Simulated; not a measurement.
# Al started in the widest void in zincblende AlAs, 65 atoms, charge +3

All numbers come from an electronic-structure code (PAW, plane waves, no spin–orbit coupling) at the single k point (¼, ¼, ¼) without its symmetry partners. The atoms were relaxed with PBEsol in a fixed cell; other functionals are single points on those atoms unless said otherwise. The valence top and gap of the host come from its small cell on a dense mesh, with the band extrema sought between the mesh points, lined up by the mean potential, PBEsol gap 1.34 eV, HSE06 gap 2.09 eV. The charge correction uses an assumed dielectric constant of 10.1.

Cell: a = 11.348 Å, b = 11.348 Å, c = 11.348 Å, α = 90.00°, β = 90.00°, γ = 90.00°.

Nearest atoms after relaxation, from the placed atom (for vacancies from the middle of the vacant sites): Al at 2.69 Å, Al at 2.69 Å, Al at 2.69 Å, Al at 2.71 Å, As at 2.75 Å, As at 2.76 Å, As at 2.76 Å, As at 2.78 Å.

Chemical potentials μ are those of reference phases of the elements at zero temperature by the same functional (the usual solids, diamond for C, grey Sn, and the molecules H2, N2, O2, F2, Cl2, Br2 and S8).

```csv
functional,E(defect) − E(host) − Σ nμ + q·E_VBM (eV),monopole (eV),alignment (eV),formation energy at E_F = VBM (eV),moment (μB),"wall time, shared host"
PBEsol,-0.11,1.60,0.13,1.62,0 (no spin),4.7 s on NVIDIA GB200 (relaxation)
```

Q: Estimate the formation energy and moment that HSE06 gives on these atoms.

A: 0.91 eV at E_F = VBM (-0.86 eV before the monopole term 1.60 eV and the alignment 0.17 eV), moment 0 (no spin).

Q: How does the monopole term follow by hand for this cubic cell?

A: q²·α·e²/(4πε₀)/(2εL) with the Madelung constant α = 2.837 and e²/4πε₀ = 14.40 eV·Å: 9 × 2.837 × 14.40 / (2 × 10.1 × 11.348) = 1.60 eV.

HSE06 one-electron levels near the gap (the ten most localised at most), from the host's valence top, not corrected for the charge's images:

```tsv
level (eV)	spin	filling	atoms sharing it	element of the atom with most weight
-0.13	both	2.00	51.0	spread
-0.13	both	2.00	51.0	spread
1.21	both	0.00	14.4	Al
```

All elements are taken at their own reference at once; growth conditions shift these energies, within the limits that competing phases set.

One k point and a cell of this size can leave errors of several tenths of an eV in such numbers.
